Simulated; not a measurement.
All numbers below come from DFT PBE, scalar-relativistic, plane waves, PAW. Settings: cutoff 420 eV, Γ-centred meshes spaced at most about 0.3 Å⁻¹ (2π included), Gaussian smearing. No spin polarisation.

These are static total energies at zero pressure.

Two relaxed structures of Be₃CdTe₄:

A.

```
CELL_PARAMETERS angstrom
8.32155 0.00000 0.00000
0.00000 7.17948 0.00000
0.00000 0.00000 6.84584
ATOMIC_POSITIONS crystal
Be 0.75108 0.66261 0.49928
Be 0.24892 0.66261 0.49928
Be 0.50000 0.82032 0.99965
Be 0.00000 0.17968 0.49965
Be 0.25108 0.33739 0.99928
Be 0.74892 0.33739 0.99928
Cd 0.00000 0.83715 0.00515
Cd 0.50000 0.16285 0.50515
Te 0.00000 0.84340 0.41587
Te 0.50000 0.79440 0.36048
Te 0.72719 0.65148 0.86014
Te 0.27281 0.65148 0.86014
Te 0.22719 0.34852 0.36014
Te 0.77281 0.34852 0.36014
Te 0.50000 0.15660 0.91587
Te 0.00000 0.20560 0.86048
```

B.

```
CELL_PARAMETERS angstrom
2.07242 1.19651 13.84151
-2.07242 1.19651 13.84151
0.00000 -2.39302 13.84151
ATOMIC_POSITIONS crystal
Be 0.24377 0.24377 0.24377
Be 0.49929 0.49929 0.49929
Be 0.75510 0.75510 0.75510
Cd 0.99671 0.99671 0.99671
Te 0.92897 0.92897 0.92897
Te 0.18478 0.18478 0.18478
Te 0.69654 0.69654 0.69654
Te 0.44035 0.44035 0.44035
```

Task: Which is lower in energy, and by how much?

Result: A is lower, by 38 meV/atom. A has Be and Cd ordered on wurtzite sites, space group Pmn2_1 (No. 31), 25.6 Å³/atom and a gap of 1.80 eV on its mesh; B has Be and Cd ordered on zinc blende sites, space group R3m (No. 160), 25.7 Å³/atom and a gap of 1.31 eV. In A, around Be on a site of symmetry 1 lie 4 Te at 2.45–2.51 Å; Cd is surrounded by 4 Te at 2.81–2.82 Å; Te on a site of symmetry m is surrounded by 3 Be at 2.48–2.51 Å and 1 Cd at 2.81 Å; 3 more sites not described. In B, Be on its first site has 4 Te at 2.45–2.51 Å; Cd is surrounded by 4 Te at 2.76–2.81 Å; around Te on its first site lie 3 Be at 2.51 Å and 1 Cd at 2.81 Å; 5 more sites not described. Both come from invented guesses.

These runs have no spin–orbit coupling, which can matter for Te. Kohn–Sham gaps at this level usually fall short of measured ones. The missing spin–orbit coupling can work the other way here. Cells relaxed within their symmetry can be saddle points.
